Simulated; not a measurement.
**Energy, volume and coordination in Sc2GaAs3**

All numbers below come from DFT PBE, scalar-relativistic, plane waves, PAW. All cells share a 420 eV cutoff and Γ-centred k meshes spaced at most about 0.3 Å⁻¹ (about 0.25 or finer for metals, 2π included). No spin polarisation.

Temperature and zero-point effects are left out. Rows are sorted by volume; energies count from the lowest form computed. Coordination counts As atoms around Ga and Sc (those within 1.25 times the shortest such distance or 1.15 times the sum of covalent radii, 1.27 where that leaves under three; a plus sign parts nearer from farther groups; a slash parts the counts of unlike sites). The table shows 6 of 10 forms computed.

```
row    form    source  atoms      coordination  V (Å³/atom)  gap on mesh (eV)  ΔE (meV/atom)
  1    Amm2  invented      6  Sc 6+2/8, Ga 4+2         18.8                 0             93
  2    R-3m  invented      6        Sc 3, Ga 6         20.6                 0            591
  3    C2/m  invented     12        Sc 6, Ga 6         20.7                 0             79
  4    Immm  invented      6        Sc 6, Ga 6         20.7                 0              ?
  5  I4/mmm  invented      6        Sc 6, Ga 6         20.8                 0              0
  6   P-6m2  invented      6      Sc 1+6, Ga 3         23.7                 0            488
```

The cell of row 4:

```
Sc Ga As
1.0
    -1.93374    2.73106    5.89033
     1.93374   -2.73106    5.89033
     1.93374    2.73106   -5.89033
Sc Ga As
2 1 3
Direct
  0.66704 0.66704 0.00000
  0.33296 0.33296 0.00000
  0.00000 0.00000 0.00000
  0.16422 0.66422 0.50000
  0.83578 0.33578 0.50000
  0.50000 0.00000 0.50000
```

Task: Estimate the missing energy, and say where the row ranks.

Result: 62 meV/atom, which puts it above row 5 and below row 3. Counting As atoms around Ga and Sc, row 4 and the lowest form (row 5) both have Sc 6, Ga 6.

An observed structure of this formula, if there is one, may be missing.

The k mesh leaves some 4 meV/atom of noise in the energy of each metallic cell. Cells relaxed within their symmetry can be saddle points. Some structure types and database cells were kept out of the candidates from the start, so a known form may be missing.
